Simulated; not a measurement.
Level of theory: DFT PBE, scalar-relativistic, plane waves, PAW. All cells share a 420 eV cutoff and Γ-centred k meshes spaced about 0.3 Å⁻¹ or finer (0.25 for metals, 2π included). No spin polarisation.

All energies are static (0 K, no zero-point motion).

Two relaxed structures of Sb2Te3O2:

A. Space group P3m1 (No. 156), trigonal, a = 4.021 Å, c = 11.717 Å. Around Sb on its first site lie 1 O at 2.11 Å, 3 O at 2.41 Å and 3 Te at 3.24 Å; Sb on its second site has 1 O at 2.19 Å, 3 O at 2.43 Å and 3 Te at 3.17 Å; Te on its first site has 3 Sb at 3.17 Å and 3 Te at 3.24 Å; Te on its second site is surrounded by 3 Te at 3.20 Å and 3 Sb at 3.24 Å; around O on its first site lie 1 Sb at 2.11 Å, 3 Sb at 2.43 Å and 3 O at 2.75 Å; 2 more sites not described.

B. Space group I4/mmm (No. 139), tetragonal, a = 3.825 Å, c = 20.898 Å. Sb has 4 O at 2.29 Å, 4 Te at 3.36 Å, 8 Sb at 3.69–3.82 Å and 1 Te at 3.97 Å; Te on a site of symmetry 4mm has 4 Te at 3.34 Å, 4 Sb at 3.36 Å, 4 O at 3.78 Å and 5 Te at 3.82–3.93 Å; Te on a site of symmetry 4/mmm has 8 Te at 3.34 Å, 4 Te at 3.82 Å and 2 Sb at 3.97 Å; O is surrounded by 4 Sb at 2.29 Å, 4 O at 2.70 Å and 4 Te at 3.78 Å.

Task: Which would you expect to be lower, and how large is the difference?

Result: B is lower, by 68 meV/atom. A has space group P3m1 (No. 156), 23.4 Å³/atom and no gap on its mesh; B has space group I4/mmm (No. 139), 21.8 Å³/atom and no gap. Counting Sb or Te atoms around O (for each partner element, those within 1.25 times its shortest distance or 1.15 times the sum of covalent radii, where it is the nearest in units of that sum or under 1.3; a plus sign parts groups by distance over the sum of covalent radii; a slash parts the counts of unlike sites), A has O 1+3/4 and B has O 4. The denser one is the lower, and pressure would at first widen the difference. Both come from trial cells of a structure search, whose lowest cell (Cm, 33.5 Å³/atom) lies 62 meV/atom below the lower of the two.

Spin–orbit coupling, which can matter for Sb and Te, is left out. Cells relaxed within their symmetry can be saddle points. Some candidate types were left out of the draw beforehand, so a known form may be missing.

Cost: 3 of the runs behind this (PBE cell relaxation; inputs of 7 atoms) took 4.8 to 15 min of wall time each, on 1 to 4 threads of Intel Xeon at 2.5 GHz (Skylake/Cascade Lake). Launch command of the longest: `dft run input.yaml --threads 1 --pin off --max-ram 2560MiB --backend cpu --events-out ev --progress --plain --runs-dir out`. The hosts were shared with other jobs. The program was a development build.
